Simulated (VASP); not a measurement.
# MnS: energy against the angle between moments

MnS, R-3m (no. 166), 4 atoms in the cell. LDA, DFT+U, constrained local moments; PAW potentials Mn_pv, S (LDA set).

I_CONSTRAINED_M: 1; LAMBDA: 10; U: 4 eV on Mn d; LDAUTYPE: 2.

## Input

INCAR.step1:
```
PREC = Accurate
ENCUT = 450
EDIFF = 1E-4
NELM = 200
ALGO = All
ISMEAR = 0
SIGMA = 0.05
LREAL = F
LASPH = T
LMAXMIX = 4
LORBIT = 11
LWAVE = T
LCHARG = T
GGA = CA
VOSKOWN = 1
LNONCOLLINEAR = T
ISYM = -1
GGA_COMPAT = F
I_CONSTRAINED_M = 1
RWIGS = 1.47 1.11
NBANDS = 56
AMIX = 0.2
BMIX = 1E-4
AMIX_MAG = 0.8
BMIX_MAG = 1E-4
LDAU = T
LDAUTYPE = 2
LDAUL = 2 -1
LDAUU = 4 0
LDAUJ = 0 0
LDAUPRINT = 1
MAGMOM = 5 0 0 5 0 0 0 0 0 0 0 0
M_CONSTR = 5 0 0 5 0 0 0 0 0 0 0 0
LAMBDA = 1.0
```

INCAR.step2, as INCAR.step1 but for:
```
- EDIFF = 1E-4
- LWAVE = T
- LCHARG = T
- LAMBDA = 1.0
+ EDIFF = 1E-6
+ LWAVE = F
+ LCHARG = F
+ LAMBDA = 10
+ ISTART = 1
+ ICHARG = 1
```

INCAR.step3:
```
PREC = Accurate
ENCUT = 450
EDIFF = 1E-4
NELM = 200
ALGO = All
ISMEAR = 0
SIGMA = 0.05
LREAL = F
LASPH = T
LMAXMIX = 4
LORBIT = 11
LWAVE = T
LCHARG = T
GGA = CA
VOSKOWN = 1
LNONCOLLINEAR = T
ISYM = -1
GGA_COMPAT = F
I_CONSTRAINED_M = 1
RWIGS = 1.47 1.11
NBANDS = 56
AMIX = 0.2
BMIX = 1E-4
AMIX_MAG = 0.8
BMIX_MAG = 1E-4
LDAU = T
LDAUTYPE = 2
LDAUL = 2 -1
LDAUU = 4 0
LDAUJ = 0 0
LDAUPRINT = 1
MAGMOM = 4.8296 1.2941 0 4.8296 -1.2941 0 0 0 0 0 0 0
M_CONSTR = 4.8296 1.2941 0 4.8296 -1.2941 0 0 0 0 0 0 0
LAMBDA = 1.0
```

INCAR.step4, as INCAR.step3 but for:
```
- EDIFF = 1E-4
- LWAVE = T
- LCHARG = T
- LAMBDA = 1.0
+ EDIFF = 1E-6
+ LWAVE = F
+ LCHARG = F
+ LAMBDA = 10
+ ISTART = 1
+ ICHARG = 1
```

INCAR.step5:
```
PREC = Accurate
ENCUT = 450
EDIFF = 1E-4
NELM = 200
ALGO = All
ISMEAR = 0
SIGMA = 0.05
LREAL = F
LASPH = T
LMAXMIX = 4
LORBIT = 11
LWAVE = T
LCHARG = T
GGA = CA
VOSKOWN = 1
LNONCOLLINEAR = T
ISYM = -1
GGA_COMPAT = F
I_CONSTRAINED_M = 1
RWIGS = 1.47 1.11
NBANDS = 56
AMIX = 0.2
BMIX = 1E-4
AMIX_MAG = 0.8
BMIX_MAG = 1E-4
LDAU = T
LDAUTYPE = 2
LDAUL = 2 -1
LDAUU = 4 0
LDAUJ = 0 0
LDAUPRINT = 1
MAGMOM = 4.3301 2.5 0 4.3301 -2.5 0 0 0 0 0 0 0
M_CONSTR = 4.3301 2.5 0 4.3301 -2.5 0 0 0 0 0 0 0
LAMBDA = 1.0
```

INCAR.step6, as INCAR.step5 but for:
```
- EDIFF = 1E-4
- LWAVE = T
- LCHARG = T
- LAMBDA = 1.0
+ EDIFF = 1E-6
+ LWAVE = F
+ LCHARG = F
+ LAMBDA = 10
+ ISTART = 1
+ ICHARG = 1
```

INCAR.step7:
```
PREC = Accurate
ENCUT = 450
EDIFF = 1E-4
NELM = 200
ALGO = All
ISMEAR = 0
SIGMA = 0.05
LREAL = F
LASPH = T
LMAXMIX = 4
LORBIT = 11
LWAVE = T
LCHARG = T
GGA = CA
VOSKOWN = 1
LNONCOLLINEAR = T
ISYM = -1
GGA_COMPAT = F
I_CONSTRAINED_M = 1
RWIGS = 1.47 1.11
NBANDS = 56
AMIX = 0.2
BMIX = 1E-4
AMIX_MAG = 0.8
BMIX_MAG = 1E-4
LDAU = T
LDAUTYPE = 2
LDAUL = 2 -1
LDAUU = 4 0
LDAUJ = 0 0
LDAUPRINT = 1
MAGMOM = 3.5355 3.5355 0 3.5355 -3.5355 0 0 0 0 0 0 0
M_CONSTR = 3.5355 3.5355 0 3.5355 -3.5355 0 0 0 0 0 0 0
LAMBDA = 1.0
```

INCAR.step8, as INCAR.step7 but for:
```
- EDIFF = 1E-4
- LWAVE = T
- LCHARG = T
- LAMBDA = 1.0
+ EDIFF = 1E-6
+ LWAVE = F
+ LCHARG = F
+ LAMBDA = 10
+ ISTART = 1
+ ICHARG = 1
```

INCAR.step9:
```
PREC = Accurate
ENCUT = 450
EDIFF = 1E-4
NELM = 200
ALGO = All
ISMEAR = 0
SIGMA = 0.05
LREAL = F
LASPH = T
LMAXMIX = 4
LORBIT = 11
LWAVE = T
LCHARG = T
GGA = CA
VOSKOWN = 1
LNONCOLLINEAR = T
ISYM = -1
GGA_COMPAT = F
I_CONSTRAINED_M = 1
RWIGS = 1.47 1.11
NBANDS = 56
AMIX = 0.2
BMIX = 1E-4
AMIX_MAG = 0.8
BMIX_MAG = 1E-4
LDAU = T
LDAUTYPE = 2
LDAUL = 2 -1
LDAUU = 4 0
LDAUJ = 0 0
LDAUPRINT = 1
MAGMOM = 2.5 4.3301 0 2.5 -4.3301 0 0 0 0 0 0 0
M_CONSTR = 2.5 4.3301 0 2.5 -4.3301 0 0 0 0 0 0 0
LAMBDA = 1.0
```

INCAR.step10, as INCAR.step9 but for:
```
- EDIFF = 1E-4
- LWAVE = T
- LCHARG = T
- LAMBDA = 1.0
+ EDIFF = 1E-6
+ LWAVE = F
+ LCHARG = F
+ LAMBDA = 10
+ ISTART = 1
+ ICHARG = 1
```

INCAR.step11:
```
PREC = Accurate
ENCUT = 450
EDIFF = 1E-4
NELM = 200
ALGO = All
ISMEAR = 0
SIGMA = 0.05
LREAL = F
LASPH = T
LMAXMIX = 4
LORBIT = 11
LWAVE = T
LCHARG = T
GGA = CA
VOSKOWN = 1
LNONCOLLINEAR = T
ISYM = -1
GGA_COMPAT = F
I_CONSTRAINED_M = 1
RWIGS = 1.47 1.11
NBANDS = 56
AMIX = 0.2
BMIX = 1E-4
AMIX_MAG = 0.8
BMIX_MAG = 1E-4
LDAU = T
LDAUTYPE = 2
LDAUL = 2 -1
LDAUU = 4 0
LDAUJ = 0 0
LDAUPRINT = 1
MAGMOM = 1.2941 4.8296 0 1.2941 -4.8296 0 0 0 0 0 0 0
M_CONSTR = 1.2941 4.8296 0 1.2941 -4.8296 0 0 0 0 0 0 0
LAMBDA = 1.0
```

INCAR.step12, as INCAR.step11 but for:
```
- EDIFF = 1E-4
- LWAVE = T
- LCHARG = T
- LAMBDA = 1.0
+ EDIFF = 1E-6
+ LWAVE = F
+ LCHARG = F
+ LAMBDA = 10
+ ISTART = 1
+ ICHARG = 1
```

INCAR.step13:
```
PREC = Accurate
ENCUT = 450
EDIFF = 1E-4
NELM = 200
ALGO = All
ISMEAR = 0
SIGMA = 0.05
LREAL = F
LASPH = T
LMAXMIX = 4
LORBIT = 11
LWAVE = T
LCHARG = T
GGA = CA
VOSKOWN = 1
LNONCOLLINEAR = T
ISYM = -1
GGA_COMPAT = F
I_CONSTRAINED_M = 1
RWIGS = 1.47 1.11
NBANDS = 56
AMIX = 0.2
BMIX = 1E-4
AMIX_MAG = 0.8
BMIX_MAG = 1E-4
LDAU = T
LDAUTYPE = 2
LDAUL = 2 -1
LDAUU = 4 0
LDAUJ = 0 0
LDAUPRINT = 1
MAGMOM = 0 5 0 0 -5 0 0 0 0 0 0 0
M_CONSTR = 0 5 0 0 -5 0 0 0 0 0 0 0
LAMBDA = 1.0
```

INCAR.step14, as INCAR.step13 but for:
```
- EDIFF = 1E-4
- LWAVE = T
- LCHARG = T
- LAMBDA = 1.0
+ EDIFF = 1E-6
+ LWAVE = F
+ LCHARG = F
+ LAMBDA = 10
+ ISTART = 1
+ ICHARG = 1
```

KPOINTS:
```
k-points
0
Gamma
  6 6 6
```

POSCAR:
```
MnS
1.0
    1.8299960138      1.0565486912      2.9709202777
   -1.8299960138      1.0565486912      2.9709202777
    1.8299960138     -5.2827434558      2.9709202777
Mn S
2 2
Direct
    0.0000000000      0.0000000000      0.0000000000
    0.0000000000      0.5000000000      0.5000000000
    0.5000000000      0.7500000000      0.2500000000
    0.5000000000      0.2500000000      0.7500000000
```

Commands (each step's output is kept before the next begins):
```
cat potpaw_LDA.64/Mn_pv/POTCAR potpaw_LDA.64/S/POTCAR > POTCAR
cp INCAR.step1 INCAR
mpirun -np 4 vasp_ncl > vasp.out
cp INCAR.step2 INCAR
mpirun -np 4 vasp_ncl > vasp.out
rm WAVECAR CHGCAR CHG
cp INCAR.step3 INCAR
mpirun -np 4 vasp_ncl > vasp.out
cp INCAR.step4 INCAR
mpirun -np 4 vasp_ncl > vasp.out
rm WAVECAR CHGCAR CHG
cp INCAR.step5 INCAR
mpirun -np 4 vasp_ncl > vasp.out
cp INCAR.step6 INCAR
mpirun -np 4 vasp_ncl > vasp.out
rm WAVECAR CHGCAR CHG
cp INCAR.step7 INCAR
mpirun -np 4 vasp_ncl > vasp.out
cp INCAR.step8 INCAR
mpirun -np 4 vasp_ncl > vasp.out
rm WAVECAR CHGCAR CHG
cp INCAR.step9 INCAR
mpirun -np 4 vasp_ncl > vasp.out
cp INCAR.step10 INCAR
mpirun -np 4 vasp_ncl > vasp.out
rm WAVECAR CHGCAR CHG
cp INCAR.step11 INCAR
mpirun -np 4 vasp_ncl > vasp.out
cp INCAR.step12 INCAR
mpirun -np 4 vasp_ncl > vasp.out
rm WAVECAR CHGCAR CHG
cp INCAR.step13 INCAR
mpirun -np 4 vasp_ncl > vasp.out
cp INCAR.step14 INCAR
mpirun -np 4 vasp_ncl > vasp.out
```

## Result

- Bilinear coupling (meV per cell): -68.5
- Biquadratic coupling (meV per cell): -8.7

Energy by angle between the two moments, penalty taken off:

| Angle set | Angle reached | Energy (meV per cell) | Penalty (meV) | Moment in the sphere (muB) |
|---|---|---|---|---|
| 0 | 0.0 | 0.0 | 0.00 | 4.55 |
| 30 | 29.9 | -12.3 | 0.01 | 4.54 |
| 60 | 59.8 | -42.0 | 0.02 | 4.52 |
| 90 | 89.8 | -77.6 | 0.02 | 4.49 |
| 120 | 119.8 | -109.3 | 0.01 | 4.47 |
| 150 | 149.9 | -130.5 | 0.00 | 4.45 |
| 180 | 180.0 | -137.9 | 0.00 | 4.45 |

DFT+U with 4 eV on Mn d.

The fit is E = E0 - J cos(angle) - B cos(angle)^2.

VASP 6.6.1 took 4332 s on 4 cores (Intel Xeon Platinum 8259CL @ 2.50GHz (Skylake/Cascade Lake)), a shared host.
